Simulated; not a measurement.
Method: DFT PBE, scalar-relativistic, plane waves, PAW. Settings: cutoff 420 eV, Γ-centred meshes spaced at most about 0.3 Å⁻¹, and about 0.25 Å⁻¹ or finer for metals (2π included), Gaussian smearing. No spin polarisation.

These are static total energies at zero pressure.

Task: Which of these relaxed structures of Si3Cl2 is the lowest in energy?
A.

```xyz
10
Lattice="5.9527 0.0000 0.0000 0.0000 5.9527 0.0000 0.0000 0.0000 5.5726" Properties=species:S:1:pos:R:3 pbc="T T T"
Si    2.9763    2.9763    0.0000
Si    0.0000    0.0000    0.0000
Si    0.8730    3.8494    4.5458
Si    3.8494    5.0797    1.0268
Si    2.1033    0.8730    1.0268
Si    5.0797    2.1033    4.5458
Cl    1.1185    4.0949    2.4468
Cl    4.0949    4.8341    3.1258
Cl    1.8578    1.1185    3.1258
Cl    4.8341    1.8578    2.4468
```

B.

```xyz
5
Lattice="1.9299 1.1143 11.4245 -1.9299 1.1143 11.4245 0.0000 -2.2285 11.4245" Properties=species:S:1:pos:R:3 pbc="T T T"
Si    0.0000    0.0000    0.0000
Si    0.0000    0.0000    5.9447
Si    0.0000    0.0000   28.3288
Cl    0.0000    0.0000   12.8583
Cl    0.0000    0.0000   21.4152
```

C.

```xyz
10
Lattice="8.2447 0.0000 0.0000 0.0000 3.7397 0.0000 -3.6989 0.0000 9.3627" Properties=species:S:1:pos:R:3 pbc="T T T"
Si    4.5854    2.8048    7.3416
Si   -0.0395    0.9349    2.0211
Si   -0.8180    2.8048    3.5079
Si    5.3639    0.9349    5.8548
Si    5.1885    2.8048    4.3210
Si   -0.6427    0.9349    5.0417
Cl    3.5409    2.8048    3.0636
Cl    1.0050    0.9349    6.2991
Cl   -2.0993    2.8048    8.7885
Cl    6.6451    0.9349    0.5742
```

Result: A. The next of these, C, lies 31 meV/atom higher. Forms: A P-42_1m; C P2_1/m; B R-3m. Counting Cl atoms around Si (those within 1.25 times the shortest such distance or 1.15 times the sum of covalent radii; a plus sign parts nearer from farther groups; the shortest distance is added where it is long for a bond; a slash parts the counts of unlike sites): A has Si 1/4+4 from 3.3 Å; C has Si 1/5+1 from 3.6 Å; B has Si 6 from 2.6 Å/6 from 4.6 Å. A holds Si–Si nets (shortest 2.47 Å); C holds Si–Si chains (shortest 2.38 Å); B holds Si–Si nets (shortest 2.28 Å). All come from invented guesses.

No dispersion correction is applied, so the spacing and binding between layers, chains or molecules are poorly described (P-42_1m, P2_1/m, R-3m), and this can change margins and order among such cells. Cells relaxed within their symmetry can be saddle points. Some structure types and database cells were kept out of the candidates from the start, so a known form may be missing.
